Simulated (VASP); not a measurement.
# ZnCu: interstitial C from one void to a neighbouring one

How hard is this move in ZnCu: interstitial C from one void to a neighbouring one? Both ends are relaxed first, then a band of images between them. The start is a cell from a database of measured crystal structures.

Method: PBEsol; plane waves and PAW (Zn, Cu), in the first sound run; inputs show where later runs differ, in VASP 6.6.1.

Report form: the programs' logs are mostly left out.

### Step 1. The host crystal

Symmetry: Pm-3m, No. 221, cubic system. Conventional cell: a = 2.945 Å, b = 2.945 Å, c = 2.945 Å, α = 90.00°, β = 90.00°, γ = 90.00°. Nearest to Zn lie 8 Cu at 2.55 Å. Nearest to Cu lie 8 Zn at 2.55 Å. Farther neighbours are not listed.

### Step 2. Relax the host

Cell and atoms are relaxed first, so that later runs start from this functional's own cell.

INCAR

```
SYSTEM = ZnCu
PREC = Accurate
ENCUT = 400
EDIFF = 1E-06
NELM = 120
ISMEAR = 1
SIGMA = 0.15
LREAL = .FALSE.
ALGO = Normal
GGA = PS
NBANDS = 17
LASPH = .TRUE.
LORBIT = 11
LWAVE = .FALSE.
LCHARG = .FALSE.
KPAR = 6
IBRION = 2
NSW = 40
ISIF = 3
EDIFFG = -0.02
POTIM = 0.4
```

POSCAR

```
ZnCu
1.0
    2.9450000000      0.0000000000      0.0000000000
    0.0000000000      2.9450000000      0.0000000000
    0.0000000000      0.0000000000      2.9450000000
Zn Cu
1 1
Direct
    0.5000000000      0.5000000000      0.5000000000
    0.0000000000      0.0000000000      0.0000000000
```

KPOINTS

```
Automatic mesh
0
Gamma
11 11 11
0 0 0
```

PAW data sets: Zn and Cu (PBE family, release 64).

Run with:

```bash
$ mpirun -np 6 vasp_std
```

The job ended after 5 s (6 MPI ranks of Intel Xeon 6975P-C (Granite Rapids), shared host; peak memory 0.86 GiB).

This run has no spin polarisation. Its electron count is odd, so without a moment it is a metal by construction. The PAW data sets were made with PBE, which is usual practice but a small mismatch for other functionals. The run keeps the 48 symmetry operations of its start, so it cannot find a distortion of lower symmetry.

The steps of the relaxation:

| step | energy less that of the first step (eV) | largest force (eV/Å) | pressure (GPa) | volume (Å³) |
| --- | --- | --- | --- | --- |
| 1 | 0.0000 | 0.0000 | -5.02 | 25.54 |
| 2 | -0.0154 | 0.0000 | 1.08 | 24.38 |
| 3 | -0.0160 | 0.0000 | -0.01 | 24.56 |

| conventional cell, symmetrised | before | after | change |
| --- | --- | --- | --- |
| a (Å) | 2.945 | 2.907 | -1.3 % |
| b (Å) | 2.945 | 2.907 | -1.3 % |
| c (Å) | 2.945 | 2.907 | -1.3 % |
| volume (Å³/atom) | 12.77 | 12.28 | -3.8 % |

Final coordinates:

```
Zn Cu
1.0
     2.90675    0.00000    0.00000
     0.00000    2.90675    0.00000
     0.00000    0.00000    2.90675
Zn Cu
1 1
Direct
  0.50000 0.50000 0.50000
  0.00000 0.00000 0.00000
```

Numbers from this step:

* electronic cycles: 28
* electrons: 23
* free energy (TOTEN): -6.105 eV
* Fermi energy: 5.653 eV
* metallic: yes

The run ended after 3 ionic steps, 0.016 eV below its first step, once forces and stress met EDIFFG = -0.02.

### Step 3. Relax the start

This step: PBEsol; plane waves and PAW (Zn, Cu, C) (VASP 6.6.1).

System of this step: Zn16Cu16C. The cell holds 33 atoms: 16 Zn, 16 Cu and 1 C. Its edges and angles: a = 8.222 Å, b = 8.222 Å, c = 8.222 Å, α = 60.0°, β = 60.0°, γ = 60.0°. It derives from ZnCu. Nearest the centre at fractional (0.062, 0.188, 0.354): C33 at 0.54 Å, Zn8 at 1.53 Å, Cu21 at 1.53 Å, Cu20 at 1.55 Å, Zn1 at 1.94 Å, Zn4 at 2.29 Å, Zn10 at 2.58 Å, Cu24 at 2.82 Å.

A path needs two true minima; the start is relaxed with symmetry off.

INCAR

```
SYSTEM = Zn16Cu16C
PREC = Normal
ENCUT = 400
EDIFF = 1E-05
NELM = 120
ISMEAR = 1
SIGMA = 0.15
LREAL = Auto
ALGO = Fast
GGA = PS
NBANDS = 216
LASPH = .TRUE.
LORBIT = 11
LWAVE = .FALSE.
LCHARG = .FALSE.
KPAR = 6
IBRION = 2
NSW = 60
ISIF = 2
EDIFFG = -0.05
POTIM = 0.4
MAXMIX = 40
ISYM = 0
```

POSCAR

```
Zn16Cu16C
1.0
    0.0000000000      5.8135098366      5.8135098366
    5.8135098366      0.0000000000      5.8135098366
    5.8135098366      5.8135098366      0.0000000000
Zn Cu C
16 16 1
Direct
    0.1263872360      0.1247495543      0.1264393461
    0.6295667553      0.1219688904      0.1235479066
    0.1275503418      0.6237038829      0.1244488570
    0.1254833616      0.1263974746      0.6246144184
    0.3751572627      0.3731841203      0.3742822843
    0.6235351691      0.6254587029      0.1266014853
    0.6259165864      0.1241114248      0.6231986048
    0.8794317308      0.3740316652      0.3750201885
    0.1261135737      0.6232851645      0.6173877249
    0.3764675392      0.8742801053      0.3742674488
    0.3687946875      0.3799062521      0.8773796691
    0.6237391348      0.6285419773      0.6284856933
    0.8733373141      0.8772388085      0.3709928746
    0.8715260353      0.3761234856      0.8742515514
    0.3733297905      0.8763321350      0.8734200159
    0.8740260816      0.8742321422      0.8760963444
    0.0010635007      0.0000403017      0.0020023476
    0.5018034587     -0.0035285440      0.0007136172
   -0.0017828831      0.5049288903     -0.0019043470
   -0.0026534485      0.0015735519      0.4983574245
    0.2486866814      0.2479343336      0.2522517924
    0.5014452680      0.4969489908     -0.0007586448
    0.4980652420     -0.0037375034      0.5045477045
    0.7511571874      0.2478192422      0.2530559197
    0.0031246269      0.4977472956      0.4994632893
    0.2453162253      0.7495859309      0.2534961421
    0.2507560088      0.2519113087      0.7477102254
    0.4948058140      0.5010825113      0.4995836365
    0.7485477493      0.7492496455      0.2537908208
    0.7515739660      0.2500374679      0.7499589240
    0.2487708202      0.7509029455      0.7521115577
    0.7483895040      0.7438669664      0.7552425283
    0.0395101492      0.2055862762      0.2939367131
```

KPOINTS

```
Automatic mesh
0
Gamma
3 3 3
0 0 0
```

PAW data sets: Zn, Cu and C (PBE family, release 64).

Run with:

```bash
$ mpirun -np 6 vasp_std
```

Elapsed: 35 min, on 6 MPI ranks; peak memory 4 GiB.

Step by step (22 of 29):

| step | energy less that of the first step (eV) | largest force (eV/Å) |
| --- | --- | --- |
| 1 | 0.0000 | 15.8725 |
| 2 | -3.2372 | 5.2363 |
| 4 | -4.6885 | 2.1289 |
| 5 | -4.6889 | 2.1834 |
| 6 | -5.1019 | 0.6888 |
| 8 | -5.2928 | 0.6957 |
| 9 | -5.3804 | 0.9885 |
| 10 | -5.4879 | 0.6021 |
| 12 | -5.6622 | 0.7117 |
| 13 | -5.7193 | 0.3917 |
| 14 | -5.7609 | 0.3160 |
| 16 | -5.8114 | 0.1793 |
| 17 | -5.8193 | 0.3203 |
| 18 | -5.8359 | 0.2095 |
| 20 | -5.8504 | 0.1126 |
| 21 | -5.8506 | 0.1752 |
| 22 | -5.8571 | 0.1151 |
| 24 | -5.8650 | 0.0597 |
| 25 | -5.8655 | 0.0812 |
| 26 | -5.8659 | 0.1489 |
| 28 | -5.8684 | 0.0854 |
| 29 | -5.8705 | 0.0412 |

The atoms that moved most (Å):

| atom | dx | dy | dz | length |
| --- | --- | --- | --- | --- |
| Zn8 | 0.465 | -0.004 | -0.024 | 0.466 |
| Zn1 | -0.465 | 0.004 | -0.009 | 0.465 |
| C33 | 0.002 | -0.312 | 0.025 | 0.313 |
| Zn9 | 0.199 | 0.107 | -0.052 | 0.232 |
| Cu19 | -0.016 | 0.168 | -0.143 | 0.221 |
| Cu30 | 0.027 | 0.128 | -0.147 | 0.197 |
| Cu18 | -0.011 | 0.125 | 0.138 | 0.186 |
| Cu26 | -0.042 | 0.143 | -0.109 | 0.184 |

The relaxed structure:

```cif
data_structure
_symmetry_space_group_name_H-M 'P 1'
_symmetry_Int_Tables_number 1
_cell_length_a 8.2215
_cell_length_b 8.2215
_cell_length_c 8.2215
_cell_angle_alpha 60.000
_cell_angle_beta 60.000
_cell_angle_gamma 60.000
_cell_volume 392.96
loop_
_atom_site_label
_atom_site_type_symbol
_atom_site_fract_x
_atom_site_fract_y
_atom_site_fract_z
_atom_site_occupancy
Zn1 Zn 0.16593 0.08369 0.08751 1
Zn2 Zn 0.62275 0.13582 0.13911 1
Zn3 Zn 0.11964 0.63500 0.12504 1
Zn4 Zn 0.12473 0.12419 0.62024 1
Zn5 Zn 0.39735 0.36127 0.36391 1
Zn6 Zn 0.62243 0.62635 0.12125 1
Zn7 Zn 0.61386 0.12923 0.63083 1
Zn8 Zn 0.83702 0.41231 0.41671 1
Zn9 Zn 0.11373 0.62677 0.64818 1
Zn10 Zn 0.36959 0.87957 0.37573 1
Zn11 Zn 0.37951 0.37475 0.86509 1
Zn12 Zn 0.62838 0.62153 0.62624 1
Zn13 Zn 0.87387 0.86901 0.37084 1
Zn14 Zn 0.87027 0.37865 0.87360 1
Zn15 Zn 0.37608 0.87354 0.87867 1
Zn16 Zn 0.88871 0.85242 0.87292 1
Cu17 Cu 0.98968 0.00071 0.98813 1
Cu18 Cu 0.52534 0.99659 0.99871 1
Cu19 Cu 0.00176 0.47685 0.02337 1
Cu20 Cu 0.98974 0.99769 0.50204 1
Cu21 Cu 0.25171 0.25938 0.24062 1
Cu22 Cu 0.49343 0.50381 0.99579 1
Cu23 Cu 0.49847 0.99211 0.50808 1
Cu24 Cu 0.77279 0.24678 0.25320 1
Cu25 Cu 0.02070 0.50128 0.50334 1
Cu26 Cu 0.25186 0.72432 0.27153 1
Cu27 Cu 0.24825 0.25978 0.72863 1
Cu28 Cu 0.47828 0.51198 0.49938 1
Cu29 Cu 0.73715 0.77113 0.23982 1
Cu30 Cu 0.74756 0.22870 0.77598 1
Cu31 Cu 0.25795 0.75023 0.74969 1
Cu32 Cu 0.74577 0.75530 0.74472 1
C33 C 0.01464 0.23475 0.26510 1
```

This step gave:

```
electronic cycles       : 258
electrons               : 372
free energy (TOTEN)     : -103.6845 eV
energy at zero smearing : -103.6793 eV
Fermi energy            : 6.189 eV
```

The run ended after 29 ionic steps, 5.870 eV below its first step, once the forces on the free atoms met EDIFFG = -0.05.

### Step 4. Relax the end

The end state is relaxed in the same way, so that both ends share their errors.

INCAR is that of step 3.

POSCAR

```
Zn16Cu16C
1.0
    0.0000000000      5.8135098366      5.8135098366
    5.8135098366      0.0000000000      5.8135098366
    5.8135098366      5.8135098366      0.0000000000
Zn Cu C
16 16 1
Direct
    0.1247907463      0.1281762902      0.1229686760
    0.6284636373      0.1257295047      0.1238384256
    0.1202301287      0.6245602176      0.1267571606
    0.1206080899      0.1270230659      0.6290090357
    0.3758884028      0.3770431903      0.3734530920
    0.6237361192      0.6238055389      0.1263111829
    0.6235593120      0.1287315225      0.6228839151
    0.8655137293      0.3760017947      0.3792409504
    0.1265998841      0.6199566716      0.6321655532
    0.3767183133      0.8703893838      0.3753078945
    0.3761867359      0.3756434909      0.8726156486
    0.6258715078      0.6235211714      0.6250844821
    0.8742679899      0.8724623858      0.3746317239
    0.8711756742      0.3750644823      0.8749579310
    0.3723096320      0.8775049308      0.8775074003
    0.8730030501      0.8762107282      0.8755490913
   -0.0022396619     -0.0017486232      0.0032112465
    0.4957343213      0.0006324898      0.0022344275
    0.0036763161      0.5019220240     -0.0050198946
   -0.0013799109     -0.0059747661      0.5019306140
    0.2511429757      0.2480428404      0.2519517690
    0.5026851554      0.4997235504     -0.0018886966
    0.5026111313     -0.0018915403      0.5041746966
    0.7506776154      0.2490729706      0.2488889831
    0.0000605499      0.5005379386      0.4998361465
    0.2533125251      0.7447102209      0.2495416163
    0.2553809763      0.2491509710      0.7468130551
    0.4978256008      0.4989673167      0.5027288296
    0.7446149513      0.7514655760      0.2584133695
    0.7488163537      0.2458349631      0.7514828778
    0.2510296166      0.7531890762      0.7473910567
    0.7437529348      0.7563905331      0.7469195316
    0.0883134769      0.1622648514      0.4155039691
```

KPOINTS is that of step 3.

Run with:

```bash
$ mpirun -np 6 vasp_std
```

Run time: 48 min. Hardware: 6 MPI ranks; peak memory 3.9 GiB.

The steps of the relaxation (22 of 38):

| step | energy less that of the first step (eV) | largest force (eV/Å) |
| --- | --- | --- |
| 1 | 0.0000 | 12.6070 |
| 3 | -2.9638 | 2.5763 |
| 5 | -3.2928 | 0.9434 |
| 6 | -3.2937 | 1.0543 |
| 8 | -3.4534 | 0.5278 |
| 10 | -3.6007 | 0.4983 |
| 12 | -3.6605 | 0.7469 |
| 13 | -3.6953 | 0.3057 |
| 15 | -3.7180 | 0.1263 |
| 17 | -3.7215 | 0.3984 |
| 19 | -3.7339 | 0.1585 |
| 20 | -3.7379 | 0.2822 |
| 22 | -3.7464 | 0.1872 |
| 24 | -3.7569 | 0.1521 |
| 26 | -3.7615 | 0.0869 |
| 27 | -3.7618 | 0.1447 |
| 29 | -3.7643 | 0.1497 |
| 31 | -3.7660 | 0.0815 |
| 33 | -3.7687 | 0.0705 |
| 34 | -3.7686 | 0.1426 |
| 36 | -3.7689 | 0.1133 |
| 38 | -3.7706 | 0.0470 |

The atoms that moved most (Å):

| atom | dx | dy | dz | length |
| --- | --- | --- | --- | --- |
| Cu21 | 0.062 | -0.022 | 0.398 | 0.403 |
| Cu20 | 0.083 | 0.000 | -0.360 | 0.369 |
| C33 | -0.337 | -0.024 | -0.008 | 0.338 |
| Cu27 | 0.097 | 0.009 | -0.148 | 0.177 |
| Zn5 | 0.108 | 0.122 | 0.011 | 0.163 |
| Zn16 | 0.098 | 0.124 | -0.034 | 0.162 |
| Zn3 | 0.104 | -0.096 | 0.065 | 0.156 |
| Cu17 | 0.067 | 0.007 | 0.134 | 0.150 |

Final coordinates:

```xyz
33
Lattice="0.0000 5.8135 5.8135 5.8135 0.0000 5.8135 5.8135 5.8135 0.0000" Properties=species:S:1:pos:R:3 pbc="T T T"
Zn    1.5125    1.5058    1.4436
Zn    1.3604    4.3800    4.3887
Zn    4.4713    1.3396    4.3953
Zn    4.3581    4.4429    1.4490
Zn    4.4707    4.4779    4.3878
Zn    4.3160    4.3720    7.2593
Zn    4.4692    7.1530    4.3231
Zn    4.3614    7.1870    7.2582
Zn    7.1736    4.3786    4.3144
Zn    7.3290    4.3087    7.2653
Zn    7.1721    7.2473    4.3944
Zn    7.3258    7.3296    7.2611
Zn    7.1750    7.2471   10.1299
Zn    7.3241   10.1107    7.2630
Zn   10.1310    7.2522    7.2580
Zn   10.2818   10.2896   10.1347
Cu    0.0755    0.0124    0.1110
Cu   -0.0611    2.9049    2.8877
Cu    2.8665   -0.0342    2.9591
Cu    2.9665    2.9103   -0.4027
Cu    2.9690    2.9027    3.2998
Cu    2.9582    2.9108    5.7378
Cu    2.8644    5.8530    2.9597
Cu    2.8655    5.7734    5.7495
Cu    5.7902    2.9036    2.8834
Cu    5.7576    2.9099    5.8248
Cu    5.8870    5.8350    2.7852
Cu    5.8885    5.7933    5.9262
Cu    5.8825    5.7970    8.5991
Cu    5.7970    8.7240    5.8287
Cu    8.6783    5.8480    5.7459
Cu    8.7720    8.7216    8.7826
C     3.0216    2.9048    1.4484
```

Numbers from this step:

```yaml
electronic_cycles: 294
free_energy_toten: -103.4455 eV
energy_at_zero_smearing: -103.4408 eV
fermi_energy: 6.173 eV
```

The run ended after 38 ionic steps, 3.771 eV below its first step, once the forces on the free atoms met EDIFFG = -0.05.

(Continued in part 2 of 2.)

[Lines on the potential files, build, host, timing and source positions are cut from VASP's logs without a mark.]

[Logs are printed without paths, hosts, clocks, repeated set-up lines and the standing remarks that a program may print on its own settings, such as how far it seeks lower states.]

[Hosts, paths, dates, database ids (printed as entryN), source tags and the programs' standing remarks are cut or masked in the printed files.]

[Runs that stopped without an error message from VASP are left out.]
